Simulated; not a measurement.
# Structure relaxation of Li₂In

Theory: DFT PBE, scalar-relativistic, plane waves, PAW. Cutoff 420 eV, Γ-centred k mesh, Gaussian smearing, no spin polarisation in the final step.

This is the end of a relaxation of cell and atoms.

```
Li In
1.0
     0.00000    3.31773    3.31773
     3.31773    0.00000    3.31773
     3.31773    3.31773    0.00000
Li In
2 1
Cartesian
  1.6589 1.6589 1.6589
  4.9766 4.9766 4.9766
  0.0000 0.0000 0.0000
```

The zero of energy is the elements' standard structures at the same level; no fitted shifts are applied.

**Question.** What space group does it have?

**Answer.** Fm-3m (No. 225). Conventional cell: a = 6.635 Å. Li has 4 In at 2.87 Å and 6 Li at 3.32 Å; around In lie 8 Li at 2.87 Å.

**Question.** How far does it lie from the elements in energy?

**Answer.** 0.03 eV/atom.

**Question.** Is it a metal?

**Answer.** Yes, bands cross the Fermi level on the 12×12×12 mesh.

The final run used a 12×12×12 mesh on its 3-atom cell and 0.10 eV smearing. For metals, differences of a few meV/atom aren't resolved. The cell came from a trial start, so Li₂In may not exist in this structure.

Cost: 3 runs of about 0.62 core-minutes in all, on AMD EPYC 7R43 (Zen 3) (shared hosts).